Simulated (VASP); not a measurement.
# ScBi (rocksalt), r²SCAN single-point calculation: VASP's output and the unnamed code's

POSCAR

```
Sc Bi
 1.0000000000000000
    -0.0000000000000000    3.0069059378768852    3.0069059378768852
     3.0069059378768852   -0.0000000000000000    3.0069059378768852
     3.0069059378768852    3.0069059378768852   -0.0000000000000000
 Sc  Bi
   1   1
Cartesian
 -0.0000000000000000 -0.0000000000000000 -0.0000000000000000
  3.0069059378768848  3.0069059378768848  3.0069059378768848
```

VASP ran with the recommended PBE PAW datasets (26 valence electrons in the cell).

From OUTCAR

```
k-points           NKPTS =     29   k-points in BZ     NKDIM =     29   number of bands    NBANDS=     20

   NELECT =      26.0000    total number of electrons

   dimension x,y,z NGX =    32 NGY =   32 NGZ =   32
   dimension x,y,z NGXF=    64 NGYF=   64 NGZF=   64

  energy-cutoff  :      520.00
  volume of cell :       54.37
      direct lattice vectors                 reciprocal lattice vectors
     0.000000000  3.006905938  3.006905938    -0.166283885  0.166283885  0.166283885
     3.006905938  0.000000000  3.006905938     0.166283885 -0.166283885  0.166283885
     3.006905938  3.006905938  0.000000000     0.166283885  0.166283885 -0.166283885

 k-points in reciprocal lattice and weights: KPOINTS created by Atomic Simulation Env
   0.00000000  0.00000000  0.00000000       0.002
   0.12500000  0.00000000  0.00000000       0.016
   0.25000000  0.00000000  0.00000000       0.016
   0.37500000  0.00000000  0.00000000       0.016
   0.50000000  0.00000000  0.00000000       0.008
   0.12500000  0.12500000  0.00000000       0.012
   0.25000000  0.12500000  0.00000000       0.047
   0.37500000  0.12500000  0.00000000       0.047
   ...

 E-fermi :   6.1879

 k-point     1 :       0.0000    0.0000    0.0000
  band No.  band energies     occupation
      1     -46.2630      2.00000
      2     -23.9094      2.00000
      3     -23.9094      2.00000
      4     -23.9093      2.00000
      5     -16.6099      2.00000
      6     -16.6099      2.00000
      7     -16.5476      2.00000
      8     -16.5476      2.00000
      9     -16.5476      2.00000
     10      -6.0620      2.00000
     11       7.0397      0.00000
     12       7.0397      0.00000
     13       7.0397      0.00000
     14       7.2553      0.00000
     15       7.2554      0.00000
     16       7.2919      0.00000
     17       7.2919      0.00000
     18       7.2919      0.00000
     19      10.1437      0.00000
     20      13.6735      0.00000

 k-point     2 :       0.1250    0.0000    0.0000
  band No.  band energies     occupation
      1     -46.2628      2.00000
      2     -23.9144      2.00000
      3     -23.9111      2.00000
      4     -23.9111      2.00000
      5     -16.6057      2.00000
      6     -16.6057      2.00000
      7     -16.5461      2.00000
      8     -16.5448      2.00000
      9     -16.5448      2.00000
     10      -5.9087      2.00000
     11       5.4874      2.00000
     12       6.0678      1.99508
     13       6.0678      1.99508
     14       7.1817      0.00000
     15       7.1817      0.00000
     16       7.5440      0.00000
     17       8.5789      0.00000
     18       8.5789      0.00000
     19      11.3124      0.00000
     20      13.6290      0.00000

 k-point     3 :       0.2500    0.0000    0.0000
  band No.  band energies     occupation
      1     -46.2621      2.00000
      2     -23.9265      2.00000
      3     -23.9153      2.00000
      4     -23.9153      2.00000
      5     -16.5958      2.00000
      6     -16.5958      2.00000
      7     -16.5427      2.00000
      8     -16.5377      2.00000
      9     -16.5377      2.00000
     10      -5.4924      2.00000
     11       3.4900      2.00000
     12       5.1470      2.00000
     13       5.1470      2.00000
     14       7.4590      0.00000
     15       7.4590      0.00000
     16       7.6909      0.00000
     17       9.8530      0.00000
     18       9.8530      0.00000
     19      11.4986      0.00000
     20      14.3114      0.00000

 k-point     4 :       0.3750    0.0000    0.0000
  band No.  band energies     occupation
      1     -46.2614      2.00000
      2     -23.9386      2.00000
      3     -23.9195      2.00000
      4     -23.9195      2.00000
      5     -16.5863      2.00000
      6     -16.5863      2.00000
      7     -16.5392      2.00000
      8     -16.5301      2.00000
      9     -16.5301      2.00000
     10      -4.9794      2.00000
     11       1.9532      2.00000
     12       4.5643      2.00000
     13       4.5643      2.00000
     14       7.7882      0.00000
     15       7.7882      0.00000
     16       7.9903      0.00000
     17      10.4721      0.00000
     18      10.8790      0.00000
     19      10.8790      0.00000
     20      13.1318      0.00000

 ...

  Total        0.0066137      0.0066137      0.0066137      0.0000000      0.0000000      0.0000000
  in kB        0.1948799      0.1948799      0.1948799      0.0000000      0.0000000      0.0000000
  external PRESSURE =       0.1948799 kB  Pullay stress =       0.0000000 kB

 POSITION                                       TOTAL-FORCE (eV/Angst)
 -----------------------------------------------------------------------------------
      0.00000      0.00000      0.00000         0.000000      0.000000     -0.000000
      3.00691      3.00691      3.00691         0.000000     -0.000000      0.000000
 -----------------------------------------------------------------------------------
    total drift:                                0.000000     -0.000000      0.000000

  FREE ENERGIE OF THE ION-ELECTRON SYSTEM (eV)
  ---------------------------------------------------
  free  energy   TOTEN  =       -71.5782663542 eV

  energy  without entropy=      -71.5775864075  energy(sigma->0) =      -71.57792638
```

Each program uses its own PAW datasets. VASP's cell holds 26 valence electrons and the unnamed code's 26. The unnamed code's stress includes a Pulay correction; VASP's doesn't.

What does the unnamed code give for the same cell and level of theory?

gap between bands v and c -1.10 eV (bands overlap: a metal); least direct gap 0.23 eV; pressure -0.1 GPa.

The unnamed code printed

```
SCF 1 converged in 8 iterations: F = -14553.347222 eV  dr2 = 7.35e-10
  greatest PAW one-centre occupation: 0.998 electrons in one spin orbital (limit 2), on the Sc atom at site 0 (counted from 0), in its partial waves of l = 0
NSCF: frozen V_eff on 7 k-points
SCF converged after 8 iterations
Free energy (F): -14553.347222 eV
Harris-Foulkes:  -14553.347222 eV  (|F-HF|=2.06e-10)
Internal energy: -14553.346540 eV  (E = F + TS)
E sigma→0 (E₀):  -14553.346881 eV
Entropy (-TS):   -0.000682 eV (-0.341 meV/atom)
Fermi energy:    10.888409 eV
--- Per-component energies (eV) ---
  E_band       = -267.266796
  E_kinetic    = 564.934808
  E_local      = -2292.674547  (includes V_loc(G=0)·N_el)
  E_nonlocal   = 639.842062
  E_hartree    = 758.636105
  E_xc         = -241.306376
  E_vxc        = -298.488104  (∫ρ·V_xc dr)
  E_paw        = -11653.666931  (= ΣΔE_a)
  E_vpaw       = -418.271352  (= ΣTr[D̂ρ^β])
  E_aug_tail   = -0.000283  (compensation charges beyond the density's cutoff)
  E_vtau       = 20.118751  (kinetic-family band-sum trace: ∫τ·v_τ [+ j·A + Jᵃ·Aᵃ] dr)
  E_ewald      = -2329.748432
  E_core_change = 0.637055  (= ΣΔE_core)
  E_smearing   = -0.000682  (= −TS)
  E_closure    = 0.000000  (closes the sum)
  Σ components = -14553.347222   (vs F -14553.347222, Δ=0.00e0)
--- Forces (eV/Å), atoms counted from 1 ---
  atom   1  Sc    -0.00000000     0.00000000     0.00000000
  atom   2  Bi     0.00000000    -0.00000000     0.00000000
  max |Σ_I F_I| component: 1.49e-28 eV/Å
--- Stress (GPa, compression-positive) ---
       -0.086399       0.000000       0.000000
       -0.000000      -0.086399       0.000000
        0.000000       0.000000      -0.086399
  P = ⅓ Tr σ = -0.0864 GPa (-0.864 kbar)
--- Band table (eV; the first three rows and the last of 29) ---
  k-point 0: bands = ["-41.5899", "-19.2152", "-19.2152", "-19.2152", "-12.0014", "-12.0014", "-11.9398", "-11.9398", "-11.9398", "-1.3297", "11.7302", "11.7302", "11.7302", "11.9578", "11.9578", "11.9979", "11.9979"]
  k-point 1: bands = ["-41.5896", "-19.2202", "-19.2170", "-19.2170", "-11.9972", "-11.9972", "-11.9383", "-11.9370", "-11.9370", "-1.1765", "10.1936", "10.7728", "10.7728", "11.8738", "11.8738", "12.2400", "13.2803"]
  k-point 2: bands = ["-41.5889", "-19.2322", "-19.2212", "-19.2212", "-11.9875", "-11.9875", "-11.9349", "-11.9300", "-11.9300", "-0.7604", "8.1989", "9.8544", "9.8544", "12.1496", "12.1496", "12.3854", "14.5530"]
  k-point 28: bands = ["-41.5876", "-19.2336", "-19.2336", "-19.2330", "-12.0001", "-11.9749", "-11.9281", "-11.9281", "-11.9058", "0.1832", "7.8063", "7.8063", "8.3731", "12.5866", "12.5866", "12.8240", "13.0210"]
```

Timing: the r2SCAN single point behind this (2 atoms in its input) took 1.7 min on one MPI rank of Intel Xeon Platinum 8488C. Command: `mpirun -np 1 vasp_std`. The host was shared with other jobs, which can slow a run.
